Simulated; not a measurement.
input.yaml

```yaml
crystal:
  lattice:
    - [-3.0369540785, 2.6247051926, 1.3326098831]
    - [2.6247051926, -3.0369540785, 1.3326098831]
    - [2.2815463682, 2.2815463682, -2.0876444726]
  atoms:
    - { symbol: Ru, position: [0.9807913948, 0.0192086052, 0.0] }
    - { symbol: Ru, position: [0.7692086052, 0.2307913948, 0.5] }
hamiltonian:
  xc: pbe
  pseudopotentials:
    kind: paw_fr
    paw:
      Ru: "pseudopotentials/Ru.paw"
basis:
  ecutwfc: 420
  fft_grid_basis: typed
kpoints:
  mp_grid: { grid: [17, 17, 12], shift: [0, 0, 0] }
magnetization:
  noncollinear: true
  spin_orbit: true
scf:
  occupations: { method: fermi_dirac, width: 0.1 }
output:
  write_density: true
  write_potential: true
  elf: true
  volumetric_format: npy
```

Terminal output

```
Engine: dft, x86_64-unknown-linux-gnu
Pseudopotentials: kind: paw_fr
Pseudopotential: Ru, paw_fr, valence charge 16, recommended cutoff 420 eV (normal) 
Functional definition: PBE
  parameter kappa = 0.804
  parameter beta = 0.06672455060314922
  exchange = pbe_x(kappa = kappa, mu = beta*pi^2/3)
  correlation = pbe_c(beta = beta)
non-collinear run that drives no moment, with spin-orbit: no starting moment large enough to seed its density (crystal.atoms[].spin), no starting occupations that ask for one, no magnetisation constraint and no magnetic field, so the semilocal B_xc is pinned to zero
Crystal: 2 atoms, lattice volume = 29.555 Å³
Basis set: ecut = 420 eV, 601 PW (Γ)
Bands: 40, of which v1, the nominal top of the filled ones, is band 32 counted from 1 (31 counted from 0)
Symmetry: 4 space group operations + 4 with time reversal
Magnetic group: BNS 15.86 (UNI 93), of the structure as read, at distance tolerance 3.1e-5 Å
k-points: 927 of 3468
Projection manifold: j_resolved (fully-relativistic pseudo-atomic orbitals)
Non-local potential: Ru, projectors of the file, l = 0: 3, l = 1: 4, l = 2: 4, l = 3: 2
PAW form: soft (Blöchl's): semilocal exchange-correlation on the pseudo side does not see the compensation charge
PAW one-centre angular grid: Ru, 590 points (default); XC on 64 Gauss nodes
Initial density: superposition of atomic densities (chi_scale 0.1, normalization cell)
Initial wavefunctions: pseudopotential atomic-orbital guess
Functional: x = pbe(κ = 0.804, μ = 0.2195149727645171), c = pbe(β = 0.06672455060314922)
SCF iter   1: F=—  HF=-11761.038541 eV  |F-HF|=—  |Δ(HF+E_count)|=         —  Δρ=1.12e-1  dr2=3.61e0  dr2_m=0.00e0 (ungated)  ethr=3.10e-3  |M|=0.00e0 ∫|m|=0.00e0 μB  |m|>n=0.0e0 m-floor=0.0e0 τ_xc=0.0e0  β_m=0.30  ⟨swp⟩=7.8  Hψ=90173  notcnv=0
SCF iter   2: F=—  HF=-11760.387337 eV  |F-HF|=—  |Δ(HF+E_count)|=   6.51e-1  Δρ=7.42e-2  dr2=1.59e0  dr2_m=0.00e0 (ungated)  ethr=3.10e-3  |M|=0.00e0 ∫|m|=0.00e0 μB  |m|>n=0.0e0 m-floor=0.0e0 τ_xc=0.0e0  β_m=0.58  ⟨swp⟩=2.9  Hψ=34427  notcnv=0
SCF iter   3: F=—  HF=-11759.905799 eV  |F-HF|=—  |Δ(HF+E_count)|=   4.82e-1  Δρ=1.07e-2  dr2=2.92e-2  dr2_m=0.00e0 (ungated)  ethr=3.10e-3  |M|=0.00e0 ∫|m|=0.00e0 μB  |m|>n=0.0e0 m-floor=0.0e0 τ_xc=0.0e0  β_m=0.61  ⟨swp⟩=2.7  Hψ=33630  notcnv=0
SCF iter   4: F=—  HF=-11759.909884 eV  |F-HF|=—  |Δ(HF+E_count)|=   4.09e-3  Δρ=5.32e-3  dr2=1.35e-2  dr2_m=0.00e0 (ungated)  ethr=9.12e-5  |M|=0.00e0 ∫|m|=0.00e0 μB  |m|>n=0.0e0 m-floor=0.0e0 τ_xc=0.0e0  β_m=0.54  ⟨swp⟩=2.1  Hψ=38503  notcnv=0
SCF iter   5: F=—  HF=-11759.908188 eV  |F-HF|=—  |Δ(HF+E_count)|=   1.70e-3  Δρ=1.20e-3  dr2=6.88e-4  dr2_m=0.00e0 (ungated)  ethr=4.22e-5  |M|=0.00e0 ∫|m|=0.00e0 μB  |m|>n=0.0e0 m-floor=0.0e0 τ_xc=0.0e0  β_m=0.68  ⟨swp⟩=2.0  Hψ=25495  notcnv=0
SCF iter   6: F=—  HF=-11759.908142 eV  |F-HF|=—  |Δ(HF+E_count)|=   4.68e-5  Δρ=1.75e-4  dr2=9.02e-6  dr2_m=0.00e0 (ungated)  ethr=2.15e-6  |M|=0.00e0 ∫|m|=0.00e0 μB  |m|>n=0.0e0 m-floor=0.0e0 τ_xc=0.0e0  β_m=0.72  ⟨swp⟩=2.0  Hψ=26180  notcnv=0
SCF iter   7: F=—  HF=-11759.908143 eV  |F-HF|=—  |Δ(HF+E_count)|=   1.20e-6  Δρ=3.15e-5  dr2=1.18e-7  dr2_m=0.00e0 (ungated)  ethr=2.82e-8  |M|=0.00e0 ∫|m|=0.00e0 μB  |m|>n=0.0e0 m-floor=0.0e0 τ_xc=0.0e0  β_m=0.72  ⟨swp⟩=2.1  Hψ=33820  notcnv=0
SCF iter   8: F=-11759.908143 eV  HF=-11759.908143 eV  |F-HF|=1.28e-9  |Δ(HF+E_count)|=   1.06e-8  Δρ=4.77e-6  dr2=3.09e-9  dr2_m=0.00e0 (ungated)  ethr=3.13e-10  |M|=0.00e0 ∫|m|=0.00e0 μB  |m|>n=0.0e0 m-floor=0.0e0 τ_xc=0.0e0  ⟨swp⟩=3.2  Hψ=48761  notcnv=0
SCF 1 converged in 8 iterations: F = -11759.908143 eV  dr2 = 3.09e-9
SCF converged after 8 iterations
Magnetization: |M| = 0.0000 μB,  M = (+0.0000, +0.0000, +0.0000) μB
Absolute magnetization: 0.0000 μB (∫|m|)
  site 0: m = (+0.0000, +0.0000, +0.0000) μB, |m| = 0.0000 μB  (R = 1.06 Å)
  site 1: m = (+0.0000, +0.0000, +0.0000) μB, |m| = 0.0000 μB  (R = 1.06 Å)
Free energy (F): -11759.908143 eV
Harris-Foulkes:  -11759.908143 eV  (|F-HF|=1.28e-9)
Internal energy: -11759.853998 eV  (E = F + TS)
E sigma→0 (E₀):  -11759.881071 eV
Entropy (-TS):   -0.054144 eV (-27.072 meV/atom)
Fermi energy:    21.216706 eV
--- Per-component energies (eV) ---
  E_band       = -176.371655
  E_kinetic    = 1027.635981
  E_local      = -2840.179368  (includes V_loc(G=0)·N_el)
  E_nonlocal   = 686.353545
  E_hartree    = 935.567942
  E_xc         = -380.233632
  E_vxc        = -477.278518  (∫ρ·V_xc dr)
  E_paw        = -6924.428390  (= ΣΔE_a)
  E_vpaw       = -444.038831  (= ΣTr[D̂ρ^β])
  E_aug_tail   = -0.000365  (compensation charges beyond the density's cutoff)
  E_ewald      = -4264.569712
  E_smearing   = -0.054144  (= −TS)
  E_closure    = -0.000000  (closes the sum)
  Σ components = -11759.908143   (vs F -11759.908143, Δ=0.00e0)
--- Band table (eV; the first three rows and the last of 927) ---
  k-point 0: bands = ["-51.8116", "-51.8116", "-51.5460", "-51.5460", "-24.1507", "-24.1507", "-23.6066", "-23.6066", "-20.9719", "-20.9719", "-20.5276", "-20.5276", "-20.1374", "-20.1374", "-20.1162", "-20.1162", "13.8013", "13.8013", "15.1621", "15.1621", "16.1015", "16.1015", "18.0681", "18.0681", "18.4121", "18.4121", "19.7075", "19.7075", "20.1764", "20.1764", "21.1449", "21.1449", "21.3299", "21.3299", "22.4600", "22.4600", "23.3827", "23.3827", "24.8478", "24.8478"]
  k-point 1: bands = ["-51.8036", "-51.8036", "-51.5469", "-51.5469", "-24.1486", "-24.1486", "-23.6244", "-23.6244", "-20.9668", "-20.9668", "-20.5374", "-20.5374", "-20.1592", "-20.1592", "-20.1337", "-20.1337", "13.9949", "13.9949", "15.3644", "15.3644", "16.1080", "16.1080", "18.0976", "18.0976", "18.3989", "18.3989", "19.6439", "19.6439", "20.1902", "20.1902", "20.6026", "20.6026", "21.8034", "21.8034", "22.4235", "22.4235", "22.6613", "22.6613", "25.8103", "25.8103"]
  k-point 2: bands = ["-51.7808", "-51.7808", "-51.5503", "-51.5503", "-24.1421", "-24.1421", "-23.6754", "-23.6754", "-20.9541", "-20.9541", "-20.5585", "-20.5585", "-20.2449", "-20.2449", "-20.1573", "-20.1573", "14.5396", "14.5396", "15.8999", "15.8999", "16.1448", "16.1448", "18.0921", "18.0921", "18.3994", "18.3994", "19.4469", "19.4469", "19.9427", "19.9427", "20.2943", "20.2943", "21.8223", "21.8223", "22.2533", "22.2533", "22.4155", "22.4155", "27.3667", "27.3667"]
  k-point 926: bands = ["-51.6253", "-51.6253", "-51.6253", "-51.6253", "-24.0434", "-24.0434", "-24.0434", "-24.0434", "-20.8779", "-20.8779", "-20.8779", "-20.8779", "-20.2522", "-20.2522", "-20.2522", "-20.2522", "15.6504", "15.6504", "15.6504", "15.6504", "18.0294", "18.0294", "18.0294", "18.0294", "19.1946", "19.1946", "19.1946", "19.1946", "21.6882", "21.6882", "21.6882", "21.6882", "21.8031", "21.8031", "21.8031", "21.8031", "23.1414", "23.1414", "23.1414", "23.1414"]
```

Command:

```sh
dft run input.yaml --threads 1 --pin off --max-ram 3584MiB --backend cpu --events-out ev --progress --plain --runs-dir out
```

On 1 thread of Intel(R) Xeon(R) Platinum 8259CL CPU @ 2.50GHz (Skylake/Cascade Lake) (shared host) this took about 290 s of wall time and 280 s of CPU time.
